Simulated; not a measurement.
Al3BAs4, ordered on the zincblende lattice (P-43m) with 8 atoms a cell, relaxed with r2SCAN. The symmetry is P-43m (No. 215, cubic); conventional cell a = 5.468 Å, 20.44 Å³ an atom. Around B lie 4 As at 2.17 Å; around As lie 1 B at 2.17 Å and 3 Al at 2.44 Å; around Al lie 4 As at 2.44 Å.

```cif
data_structure
_symmetry_space_group_name_H-M 'P-43m'
_symmetry_Int_Tables_number 215
_cell_length_a 5.4679
_cell_length_b 5.4679
_cell_length_c 5.4679
_cell_angle_alpha 90.000
_cell_angle_beta 90.000
_cell_angle_gamma 90.000
_cell_volume 163.48
loop_
_atom_site_label
_atom_site_type_symbol
_atom_site_symmetry_multiplicity
_atom_site_Wyckoff_symbol
_atom_site_fract_x
_atom_site_fract_y
_atom_site_fract_z
_atom_site_occupancy
B1 B 1 a 0.00000 0.00000 0.00000 1
As1 As 4 e 0.22863 0.22863 0.22863 1
Al1 Al 3 c 0.50000 0.50000 0.00000 1
```

The questions ask for values computed with a plane-wave code on this geometry. Non-magnetic throughout. Whether this structure exists isn't addressed.

Given (6×6×6 mesh): With r2SCAN the valence top lies at Γ and the conduction bottom at R, 0.83 eV higher; the smallest vertical gap, at Γ, is 1.43 eV.

(1) How does the gap change from r2SCAN to PBE (6×6×6)?

(2) Estimate the gap with HSE06 on 4×4×4.

(3) How does the gap change from r2SCAN to PBE0 (4×4×4)?

(4) How strongly does the crystal screen a field with clamped ions (r2SCAN)?

(5) What do these levels agree on?

Results:

(1) The PBE gap is indirect, 0.58 eV (Γ to R), below the direct gap of 1.15 eV at Γ. The gap differs by -0.25 eV from r2SCAN's.

(2) With HSE06 the valence top lies at Γ and the conduction bottom at R, 1.23 eV higher; the smallest vertical gap, at Γ, is 1.84 eV. The gap differs by +0.40 eV from r2SCAN's.

(3) The PBE0 gap is indirect, 1.86 eV (Γ to R), below the direct gap of 2.48 eV at Γ. The gap differs by +1.03 eV from r2SCAN's.

(4) ε∞: 9.39 in all directions. Born charges, averaged over directions: B +1.42, As -1.87, Al +2.02 e.

(5) r2SCAN covers 39 % of the step from PBE to HSE06, while HSE06 needs about 11 times r2SCAN's rough cost (on a coarser mesh). Among these functionals the gap stays indirect.

Cost: 8 timed runs behind this (inputs of 8 atoms) took 4 to 51 s of wall time each (median 10 s), on 4 threads of Intel Xeon Platinum 8581C (Emerald Rapids). Among them: PBE band structure, 4 s; r2SCAN single point, 4.2 s; r2SCAN relaxation, 6.4 s; PBE relaxation, 7.1 s; HSE06 single point, 48 s; PBE0 single point, 51 s. Launch command: `dft run input.yaml --threads 4 --pin off --max-ram 6451MiB --backend cpu --events-out ev --progress --plain --runs-dir out`. Each time covers all that its run computed. The hosts were shared, and the program was a development build.
